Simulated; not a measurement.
A crystal relaxed with r2SCAN in a plane-wave code has space group Pm (No. 6) and a = 5.091 Å, b = 3.725 Å, c = 6.610 Å, β = 90.0°.

```csv
atom,site,x,y,z
Al,1a,0.0072,0.0000,0.3423
Xx,1b,0.0385,0.5000,0.8344
Xx,1b,0.5404,0.5000,0.1755
Xx,1a,0.5378,0.0000,0.6499
N,1a,0.6421,0.0000,0.3303
N,1b,0.5782,0.5000,0.8344
N,1b,0.0801,0.5000,0.1987
N,1a,0.0757,0.0000,0.6344
```

r2SCAN gives a direct gap of 2.21 eV at Γ. The HSE06 gap is direct at Γ: 2.81 eV. Meshes: r2SCAN 6×8×4, HSE06 4×4×2. r2SCAN's ε∞ is 5.9, 6.0 and 5.8 along x, y and z.

**Question.** Which element is Xx?
A. Sc
B. Y
C. La
D. Lu

**Answer.** B. Xx is Y: Y3AlN4, ordered on the wurtzite lattice (Pm) with 8 atoms a cell. Around Al lie 4 N at 1.86–2.12 Å; around Y lie 5 N at 2.29–2.75 Å; around Y lie 5 N at 2.19–2.75 Å; around Y lie 5 N at 2.18–2.74 Å; around N lie 1 Al at 1.86 Å and 3 Y at 2.18–2.19 Å; around N lie 5 Y at 2.24–2.75 Å; around N lie 2 Al at 2.12 Å and 3 Y at 2.35–2.75 Å; around N lie 1 Al at 1.96 Å and 4 Y at 2.29–2.74 Å.

The cell comes from a prototype generator: it can be a known phase or a hypothetical one. Spin polarisation is off.

The meshes of the hybrids are coarse, so their gaps aren't converged to the digits shown.

Timing: 7 timed runs behind this (inputs of 8 atoms) needed 14 s to 4.1 min of wall time each (median 59 s), on 4 threads of Arm Neoverse V1. For example: r2SCAN single point, 21 s; r2SCAN relaxation, 59 s; HSE06 single point, 82 s. This isn't a like-for-like benchmark. The hosts were shared, and the program was a development build.
